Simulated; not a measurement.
All numbers below come from an electronic-structure code, DFT PBE, scalar-relativistic, plane waves, PAW. Cutoff 420 eV, Γ-centred meshes of about 0.25 Å⁻¹ or finer for metals and 0.3 Å⁻¹ for insulators (2π included), Gaussian smearing. No spin polarisation.

A search over trial structures of Ti2TeP2 gave this relaxed cell.

```xyz
5
Lattice="2.9667 -4.6174 0.0000 2.9667 4.6174 0.0000 0.0000 0.0000 3.4189" Properties=species:S:1:pos:R:3 pbc="T T T"
Ti    1.4834    2.3087    0.0000
Ti    1.4834   -2.3087    0.0000
Te    0.0000    0.0000    0.0000
P     2.9667   -1.1734    1.7095
P     2.9667    1.1734    1.7095
```

Question: Is this structure dynamically stable?

Answer: As far as tested, yes. The phonons on a 2×2×2 q mesh of the computed 5-atom cell show no imaginary mode. (Phonon run: 6×6×10 k mesh, Gaussian smearing of 0.10 eV.) After random moves of the atoms it relaxes back. The optical modes at Γ run from 83 to 347 cm⁻¹. Ti is surrounded by 4 P at 2.53 Å, 2 Te at 2.74 Å and 2 Ti at 2.97 Å; around Te lie 4 Ti at 2.74 Å; P is surrounded by 1 P at 2.35 Å and 4 Ti at 2.53 Å.

Spin–orbit coupling, which can matter for Te, is left out. Phonons of metals hang on the k mesh and the smearing.

Wall-clock times, where recorded: PBE cell relaxation (5 atoms), 1.7 min on one thread; PBE phonon run, 12 min on 3 threads. They ran on Arm Neoverse V1. The times give a sense of scale, and aren't a controlled comparison. The hosts were shared with other jobs. The program was a development build.
